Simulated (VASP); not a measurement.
Runs of VASP 6.6.1 on ThN. The structure is cubic, space group F-43m (No. 216). The conventional cell has a = 5.556 Å, b = 5.556 Å, c = 5.556 Å, α = 90.00°, β = 90.00°, γ = 90.00°. Th (site symmetry -43m) has 4 N at 2.41 Å as nearest neighbours. N (site symmetry -43m) is surrounded by 4 Th at 2.41 Å. The cell comes from a database or a generator and needn't be the stable form of this composition.

```csv
level,cell,gap on the mesh (eV),pressure (GPa)
PBEsol,"level: DFT PBEsol, scalar-relativistic, plane waves, PAW",none,(a)
PBE,"F-43m, 21.44 Å³/atom",none,0.3
PBE,"F-43m, 22.3 Å³/atom",none,-3.8
PBE,"F-43m, 23.53 Å³/atom",none,-8.6
```

Alike in all rows: task single point; potentials or basis VASP PAW PBE potentials, release 64 (Th, N); no spin polarisation; k mesh 10 × 10 × 10; cutoff (eV) 520; smearing gaussian 0.05 eV.

Q: Estimate the missing entries.

A: (a) -3.3.

Caveats: spin-orbit coupling is left out, which moves the levels of the heavy elements; the PAW data sets were made with another functional, which shifts forces and pressure a little (some runs).

A k mesh can miss the band edges, and the runs leave out spin-orbit coupling on Th.

A gap of «none» marks a metal or a gap under the smearing width.

Wall times with 2 atoms in the input: PBE single point (3 runs), 62 to 69 s each; PBEsol single point, 3 min. They ran on one MPI rank of AMD EPYC 7R43 (Zen 3). Launch command: `mpirun -np 1 vasp_std > vasp.out`. The times give a sense of scale, and aren't a controlled comparison. The hosts were shared, so the times are rough.
